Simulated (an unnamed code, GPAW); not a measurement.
## A script for Rb₂Te (PBE in single-zeta orbitals)

These are simulated results from GPAW 26.7.0, not measurements. The cell was built from a prototype and was relaxed with r2SCAN in plane waves (unnamed code). Not every such cell is a known phase. All runs are without spin polarisation.

The symmetry is Fm-3m (No. 225, cubic); conventional cell a = 8.552 Å, 52.13 Å³ an atom. Te is surrounded by 8 Rb at 3.70 Å; Rb is surrounded by 4 Te at 3.70 Å.

The basis is minimal: single zeta, one radial function for each shell that the log's basis lists. It describes the filled bands fairly and the empty ones poorly.

Input script:

```python
import json
from ase import Atoms
from gpaw import GPAW, PW, FermiDirac

atoms = Atoms(['Te', 'Rb', 'Rb'],
              cell=[[0.0, 4.27616953, 4.27616953], [4.27616953, 0.0, 4.27616953], [4.27616953, 4.27616953, 0.0]],
              scaled_positions=[[0.0, 0.0, 0.0], [0.25, 0.25, 0.25], [0.75, 0.75, 0.75]],
              pbc=True)
calc = GPAW(mode='lcao', basis='sz(dzp)', h=0.2, xc='PBE', kpts={'size': (4, 4, 4), 'gamma': True},
            occupations=FermiDirac(0.02), maxiter=100, legacy_gpaw=True, txt='gpaw.txt')
atoms.calc = calc
res = {'energy': atoms.get_potential_energy(force_consistent=True)}
res['electrons'] = calc.get_number_of_electrons()
res['k'] = calc.get_ibz_k_points().tolist()
res['levels'] = [calc.get_eigenvalues(kpt=i).tolist() for i in range(len(res['k']))]
points = [[0.0, 0.0, 0.0], [0.5, 0.0, 0.5], [0.625, 0.25, 0.625], [0.375, 0.375, 0.75], [0.5, 0.5, 0.5], [0.5, 0.25, 0.75], [0.0, 0.5, 0.5]]
bands = calc.fixed_density(kpts=points, symmetry='off', txt='bands.txt')
res['points'] = [bands.get_eigenvalues(kpt=i).tolist() for i in range(len(points))]
json.dump(res, open('results.json', 'w'))
print('free energy (eV):', round(res['energy'], 5))
```

Command: `python run.py`.

The log gpaw.txt, trimmed of paths, versions and times, then the last line on the terminal. An iter line gives the energy in eV and the logarithms of the changes of orbitals (plane waves alone) and density (c: converged):

```
___ ___ ___ _ _ _
 |   |   |_  | | | |

 | | | | | . | | | |

 |__ |  _|___|_____|  26.7.0
 |___|_|

Input parameters:
  basis: sz(dzp)
  h: 0.2
  kpts: {gamma: True,
         size: (4, 4, 4)}
  maxiter: 100
  mode: lcao
  occupations: {fixmagmom: False,
                name: fermi-dirac,
                width: 0.02}
  xc: PBE

System changes: positions, numbers, cell, pbc, initial_charges, initial_magmoms

Initialize ...

species:
  Te:
    name:    Tellurium
    Z:       52.0
    valence: 6
    core:    46
    charge:  0.0  # [|e|]
    compensation charges:
      type: gauss
      rc: 0.36  # [Å]
      lmax: 2
    cutoffs:
      filter: 2.09  # [Å]
      core: 3.17  # [Å]
    projectors
    | kind |    occ | energy [eV] | rcut [Å] |

    |------|--------|-------------|----------|

    |   5s |  2.000 |     -15.089 |    1.180 |

    |   5p |  4.000 |      -5.955 |    1.196 |

    |    s |        |      12.123 |    1.180 |

    |    p |        |      21.256 |    1.196 |

    |    d |        |       0.000 |    1.238 |

    LCAO basis set for Te:
      Name: sz(dzp)
      Number of radial functions: 2
      Number of spherical harmonics: 4
        l=0, rc=6.2500 Bohr: 5s-sz confined orbital
        l=1, rc=8.0156 Bohr: 5p-sz confined orbital
      Number of RI-basis functions 0

  Rb:
    name:    Rubidium
    Z:       37.0
    valence: 9
    core:    28
    charge:  0.0  # [|e|]
    compensation charges:
      type: gauss
      rc: 0.38  # [Å]
      lmax: 2
    cutoffs:
      filter: 2.43  # [Å]
      core: 1.99  # [Å]
    projectors
    | kind |    occ | energy [eV] | rcut [Å] |

    |------|--------|-------------|----------|

    |   4s |  2.000 |     -31.879 |    1.376 |

    |   5s |  1.000 |      -2.231 |    1.376 |

    |   4p |  6.000 |     -15.966 |    1.270 |

    |    p |        |      11.245 |    1.270 |

    |    d |        |       0.000 |    1.217 |

    LCAO basis set for Rb:
      Name: sz(dzp)
      Number of radial functions: 4
      Number of spherical harmonics: 8
        l=0, rc=4.6094 Bohr: 4s-sz confined orbital
        l=0, rc=13.4375 Bohr: 5s-sz confined orbital
        l=1, rc=5.6094 Bohr: 4p-sz confined orbital
        l=1, rc=16.0000 Bohr: 5p-sz confined orbital
      Number of RI-basis functions 0

Reference energy: -346997.388280  # eV

Spin-paired calculation

Convergence criteria:
 Maximum [total energy] change in last 3 cyles: 0.0005 eV / valence electron
 Maximum integral of absolute [dens]ity change: 0.0001 electrons / valence electron
 Maximum integral of absolute [eigenst]ate change: 4e-08 eV^2 / valence electron
 Maximum number of scf [iter]ations: 100
 (Square brackets indicate name in SCF output, whereas a 'c' in
 the SCF output indicates the quantity has converged.)

Symmetries present (total): 48

  ( 1  0  0)  ( 1  0  0)  ( 1  0  0)  ( 1  0  0)  ( 1  0 -1)  ( 1  0 -1)
  ( 1  0 -1)  ( 1 -1  0)  ( 0  1  0)  ( 0  0  1)  ( 1  0  0)  ( 1 -1  0)
  ( 1 -1  0)  ( 1  0 -1)  ( 0  0  1)  ( 0  1  0)  ( 1 -1  0)  ( 1  0  0)

  ( 1  0 -1)  ( 1  0 -1)  ( 1 -1  0)  ( 1 -1  0)  ( 1 -1  0)  ( 1 -1  0)
  ( 0  1 -1)  ( 0  0 -1)  ( 1  0  0)  ( 1  0 -1)  ( 0 -1  1)  ( 0 -1  0)
  ( 0  0 -1)  ( 0  1 -1)  ( 1  0 -1)  ( 1  0  0)  ( 0 -1  0)  ( 0 -1  1)

  ( 0  1  0)  ( 0  1  0)  ( 0  1  0)  ( 0  1  0)  ( 0  1 -1)  ( 0  1 -1)
  ( 1  0  0)  ( 0  1 -1)  ( 0  0  1)  (-1  1  0)  ( 1  0 -1)  ( 0  1  0)
  ( 0  0  1)  (-1  1  0)  ( 1  0  0)  ( 0  1 -1)  ( 0  0 -1)  (-1  1  0)

  ( 0  1 -1)  ( 0  1 -1)  ( 0  0  1)  ( 0  0  1)  ( 0  0  1)  ( 0  0  1)
  ( 0  0 -1)  (-1  1  0)  ( 1  0  0)  ( 0  1  0)  ( 0 -1  1)  (-1  0  1)
  ( 1  0 -1)  ( 0  1  0)  ( 0  1  0)  ( 1  0  0)  (-1  0  1)  ( 0 -1  1)

  ( 0  0 -1)  ( 0  0 -1)  ( 0  0 -1)  ( 0  0 -1)  ( 0 -1  1)  ( 0 -1  1)
  ( 1  0 -1)  ( 0  1 -1)  ( 0 -1  0)  (-1  0  0)  ( 1 -1  0)  ( 0  0  1)
  ( 0  1 -1)  ( 1  0 -1)  (-1  0  0)  ( 0 -1  0)  ( 0 -1  0)  (-1  0  1)

  ( 0 -1  1)  ( 0 -1  1)  ( 0 -1  0)  ( 0 -1  0)  ( 0 -1  0)  ( 0 -1  0)
  ( 0 -1  0)  (-1  0  1)  ( 1 -1  0)  ( 0  0 -1)  ( 0 -1  1)  (-1  0  0)
  ( 1 -1  0)  ( 0  0  1)  ( 0 -1  1)  (-1  0  0)  ( 1 -1  0)  ( 0  0 -1)

  (-1  1  0)  (-1  1  0)  (-1  1  0)  (-1  1  0)  (-1  0  1)  (-1  0  1)
  ( 0  1  0)  ( 0  1 -1)  (-1  0  1)  (-1  0  0)  ( 0  0  1)  ( 0 -1  1)
  ( 0  1 -1)  ( 0  1  0)  (-1  0  0)  (-1  0  1)  ( 0 -1  1)  ( 0  0  1)

  (-1  0  1)  (-1  0  1)  (-1  0  0)  (-1  0  0)  (-1  0  0)  (-1  0  0)
  (-1  1  0)  (-1  0  0)  ( 0  0 -1)  ( 0 -1  0)  (-1  1  0)  (-1  0  1)
  (-1  0  0)  (-1  1  0)  ( 0 -1  0)  ( 0  0 -1)  (-1  0  1)  (-1  1  0)

64 k-points: 4 x 4 x 4 Monkhorst-Pack grid + [1/8,1/8,1/8]
8 k-points in the irreducible part of the Brillouin zone
       k-points in crystal coordinates                weights
   0:     0.00000000    0.00000000    0.00000000          1/64
   1:     0.25000000    0.25000000    0.00000000          6/64
   2:     0.25000000    0.25000000    0.25000000          8/64
   3:     0.50000000    0.25000000   -0.25000000          6/64
   4:     0.50000000    0.25000000    0.25000000         12/64
   5:     0.50000000    0.50000000    0.00000000          3/64
   6:     0.50000000    0.50000000    0.25000000         24/64
   7:     0.50000000    0.50000000    0.50000000          4/64

Wave functions: LCAO
  Diagonalizer: Serial LAPACK
  Atomic Correction: dense with blas
  Data-type: complex

Occupation numbers: Fermi-Dirac:
  width: 0.0200  # eV

Eigensolver
   LCAO using direct dense diagonalizer

Densities:
  Coarse grid: 24*24*24 grid
  Fine grid: 48*48*48 grid
  Total Charge: 0.000000

Density mixing:
  Method: separate
  Backend: msr1
  Linear mixing parameter: 0.05
  old densities: 10
  Width of damping distribution: 1.1
  Damping of long wavelength oscillations: 20

Hamiltonian:
  XC and Coulomb potentials evaluated on a 48*48*48 grid
  Using the PBE Exchange-Correlation functional
  Interpolation: tri-quintic (5. degree polynomial)
  Poisson solver: FastPoissonSolver using
    Stencil: 12*3+1=37 point O(h^6) finite-difference Laplacian
    FFT axes: [np.int64(0), np.int64(1), np.int64(2)]
    FST axes: []

XC parameters: PBE with 2 nearest neighbor stencil

Total number of cores used: 1

Number of atoms: 3
Number of atomic orbitals: 20
Number of bands in calculation: 14
Number of valence electrons: 24
Bands to converge: occupied
Positions:
   0 Te     0.000000    0.000000    0.000000    ( 0.0000,  0.0000,  0.0000)
   1 Rb     2.138085    2.138085    2.138085    ( 0.0000,  0.0000,  0.0000)
   2 Rb     6.414254    6.414254    6.414254    ( 0.0000,  0.0000,  0.0000)

Unit cell:
           periodic     x           y           z      points  spacing
  1. axis:    yes    0.000000    4.276170    4.276170    24     0.2057
  2. axis:    yes    4.276170    0.000000    4.276170    24     0.2057
  3. axis:    yes    4.276170    4.276170    0.000000    24     0.2057

  Lengths:   6.047417   6.047417   6.047417
  Angles:   60.000000  60.000000  60.000000

Effective grid spacing dv^(1/3) = 0.2245

iter:   1    -7.478238        c
iter:   2    -7.333132        c -1.14
iter:   3    -6.735871        c -1.18
iter:   4    -6.731094        c -1.80
iter:   5    -6.731371c       c -1.99
iter:   6    -6.731114c       c -3.03
iter:   7    -6.731099c       c -3.34
iter:   8    -6.731099c       c -4.41c

Converged after 8 iterations.

Energy contributions relative to reference atoms: (reference = -346997.388280)

Kinetic:        +13.943904
Potential:      -11.504722
External:        +0.000000
XC:              -9.335240
Entropy (-ST):   -0.000000
Local:           +0.164959
SIC:             +0.000000
--------------------------
Free energy:     -6.731099
Extrapolated:    -6.731099

Showing only first 2 kpts
 Kpt  Band  Eigenvalues  Occupancy
  0    10      1.77937    2.00000
  0    11      1.77937    2.00000
  0    12      3.20515    0.00000
  0    13      8.29090    0.00000

  1    10      1.62886    2.00000
  1    11      1.62895    2.00000
  1    12      4.53867    0.00000
  1    13      6.93555    0.00000

Fermi level: 2.32616

Gap: 1.426 eV
Transition (v -> c):
  (s=0, k=0, n=11, [0.00, 0.00, 0.00]) -> (s=0, k=0, n=12, [0.00, 0.00, 0.00])
No difference between direct/indirect transitions

free energy (eV): -6.7311
```

The gap in the log is over the mesh alone; results.json adds the listed points. PBE in single-zeta orbitals gives a gap of 1.43 eV. On the same cell, plane-wave PBE (unnamed code, 6×6×6 k points and the special points) gives a gap of 1.91 eV and r2SCAN a gap of 2.29 eV; on shared hosts these took about 3.9 and 9.5 core-seconds on the 3-atom cell. Spin-orbit coupling, left out in all these runs, can cut or reorder the gap by tenths of an eV, up to about 1 eV with Pb or Bi.

No spin-orbit coupling is included; it can move band edges with weight on the heavy atoms by tenths of an eV.
